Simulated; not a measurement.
A generator proposed this cell of Sr₂MnAlC₆N₆.

```cif
data_structure
_symmetry_space_group_name_H-M 'Fm-3m'
_symmetry_Int_Tables_number 225
_cell_length_a 10.1410
_cell_length_b 10.1410
_cell_length_c 10.1410
_cell_angle_alpha 90.000
_cell_angle_beta 90.000
_cell_angle_gamma 90.000
_cell_volume 1042.90
loop_
_atom_site_label
_atom_site_type_symbol
_atom_site_symmetry_multiplicity
_atom_site_Wyckoff_symbol
_atom_site_fract_x
_atom_site_fract_y
_atom_site_fract_z
_atom_site_occupancy
Sr1 Sr 8 c 0.25000 0.75000 0.75000 1
Mn1 Mn 4 a 0.00000 0.00000 0.00000 1
Al1 Al 4 b 0.50000 0.00000 0.00000 1
C1 C 24 e 0.19111 0.00000 0.00000 1
N1 N 24 e 0.30648 0.00000 0.00000 1
```

Theory: DFT PBE, scalar-relativistic, plane waves, PAW. Settings: cutoff 420 eV, Γ-centred mesh 4×4×4 on the computed 16-atom cell, Gaussian smearing of 0.10 eV; collinear spin from starting moments 0.0 0.0 4.0 0.0 0.0 0.0 0.0 0.0 0.0 0.0 0.0 0.0 0.0 0.0 0.0 0.0 μB.

Energies over the elements count from the elements' standard structures at the same level (N₂ as a molecule), with no fitted energy shifts.

Question: What does a single point on this coarse mesh give?

Answer: The pressure is 1.7 GPa (it wants to expand), the largest force is 2.42 eV/Å, and the energy is −0.04 eV/atom against the elements. The shortest distance is 1.17 Å.

Question: How much does it gain on relaxing, and where does it end?

Answer: Relaxing gains under 0.1 eV/atom (the start's value is from the coarse mesh, so the gain is rough) in 8 ionic steps and ends at −0.05 eV/atom on the finer mesh. The symmetry stays Fm-3m (No. 225). The volume per atom shrinks by 1.0 %, from 16.3 to 16.1 Å³. The shortest distance goes from 1.17 Å (C–N) to 1.19 Å (C–N). Conventional cell: a = 10.108 Å. Around Sr lie 12 N at 3.62 Å and 12 C at 3.63 Å; Mn has 6 C at 1.90 Å; Al is surrounded by 6 N at 1.97 Å; C is surrounded by 1 N at 1.19 Å, 1 Mn at 1.90 Å, 4 C at 2.69 Å, 1 Al at 3.16 Å, 4 N at 3.63 Å, 4 Sr at 3.63 Å and 4 N at 3.72 Å; N has 1 C at 1.19 Å, 1 Al at 1.97 Å, 4 N at 2.78 Å, 1 Mn at 3.09 Å, 4 Sr at 3.62 Å, 4 C at 3.63 Å and 4 C at 3.72 Å.

The last run used a 6×6×6 mesh for its 16-atom cell and Gaussian smearing of 0.10 eV. The reference form of C is held partly by dispersion forces, which this level lacks. Trial moments died out on the coarse mesh, so the last step has no spin; another magnetic start might hold. The relaxation can't lower the symmetry of the start. A structure relaxed within its symmetry needn't be a true minimum.

Wall time of the runs with 16 atoms in the input, where recorded: PBE single point, 38 s; PBE cell relaxation (2 runs), 90 s to 1.7 min each. They ran on one thread of Arm Neoverse V1. Launch command: `dft run input.yaml --threads 1 --pin off --max-ram 2560MiB --backend cpu --events-out ev --progress --plain --runs-dir out`. This isn't a like-for-like benchmark. The hosts were shared with other jobs. The program was a development build.
